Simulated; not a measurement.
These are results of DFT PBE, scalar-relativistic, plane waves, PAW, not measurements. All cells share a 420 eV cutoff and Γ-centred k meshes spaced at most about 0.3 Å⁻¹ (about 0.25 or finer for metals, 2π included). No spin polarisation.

Each guess is relaxed in cell and atoms at zero pressure, on a coarse mesh first where it starts far from rest and then on a converged one. The steps can't lower the symmetry of the start, but it can rise. Energies are static (0 K, no zero-point motion).

Two unrelaxed guesses for Cs₂Ge₃:

A.

```cif
data_structure
_symmetry_space_group_name_H-M 'R-3m:H'
_symmetry_Int_Tables_number 166
_cell_length_a 4.2370
_cell_length_b 4.2370
_cell_length_c 29.8683
_cell_angle_alpha 90.000
_cell_angle_beta 90.000
_cell_angle_gamma 120.000
_cell_volume 464.36
loop_
_atom_site_label
_atom_site_type_symbol
_atom_site_symmetry_multiplicity
_atom_site_Wyckoff_symbol
_atom_site_fract_x
_atom_site_fract_y
_atom_site_fract_z
_atom_site_occupancy
Cs1 Cs 6 c 0.66667 0.33333 0.93333 1
Ge1 Ge 6 c 0.00000 0.00000 0.78900 1
Ge2 Ge 3 a 0.00000 0.00000 0.00000 1
```

B.

```cif
data_structure
_symmetry_space_group_name_H-M 'P4mm'
_symmetry_Int_Tables_number 99
_cell_length_a 4.6461
_cell_length_b 4.6461
_cell_length_c 6.8431
_cell_angle_alpha 90.000
_cell_angle_beta 90.000
_cell_angle_gamma 90.000
_cell_volume 147.72
loop_
_atom_site_label
_atom_site_type_symbol
_atom_site_symmetry_multiplicity
_atom_site_Wyckoff_symbol
_atom_site_fract_x
_atom_site_fract_y
_atom_site_fract_z
_atom_site_occupancy
Cs1 Cs 1 a 0.00000 0.00000 0.72113 1
Cs2 Cs 1 b 0.50000 0.50000 0.28981 1
Ge1 Ge 2 c 0.50000 0.00000 0.99346 1
Ge2 Ge 1 a 0.00000 0.00000 0.27214 1
```

Question: Where do they end, and which end is lower?

Answer: B ends lower, by 201 meV/atom. A: R-3m at 31.0 Å³/atom → R-3m at 36.5 Å³/atom; B: P4mm at 29.5 Å³/atom → P4mm at 43.6 Å³/atom. Counting Ge atoms around Cs (those within 1.25 times the shortest such distance or 1.15 times the sum of covalent radii; a plus sign parts nearer from farther groups; a slash parts the counts of unlike sites), the end of A has Cs 6+3 and the end of B has Cs 4+1/4+4. The end of A holds Ge–Ge nets (shortest 2.51 Å); in the end of B the shortest Ge–Ge distance is 2.69 Å, near bonding range too. End of A. Conventional cell: a = 4.129 Å, c = 37.090 Å. Cs is surrounded by 6 Ge at 3.73–3.77 Å, 6 Cs at 4.13 Å and 3 Ge at 4.37 Å; Ge on a site of symmetry 3m is surrounded by 3 Ge at 2.51 Å, 3 Cs at 3.73 Å, 6 Ge at 4.13 Å and 3 Cs at 4.37 Å; Ge on a site of symmetry -3m has 6 Cs at 3.77 Å and 6 Ge at 4.13 Å. End of B. Conventional cell: a = 4.308 Å, c = 11.739 Å. Around Cs on its first site lie 4 Ge at 3.63 Å, 4 Cs at 4.31 Å and 1 Ge at 4.54 Å; Cs on its second site is surrounded by 4 Ge at 3.60 Å, 4 Ge at 4.13 Å and 4 Cs at 4.31 Å; around Ge on a site of symmetry 2mm lie 2 Ge at 2.69 Å, 4 Ge at 3.05 Å, 2 Cs at 3.63 Å and 2 Cs at 4.13 Å; 1 more site not described.

Ends held by symmetry can be saddle points. Neither end is the lowest form computed: that has space group Immm (No. 71) and lies 7 meV/atom below the better end. Some types were kept out of the candidates beforehand, so the set may lack a known form.
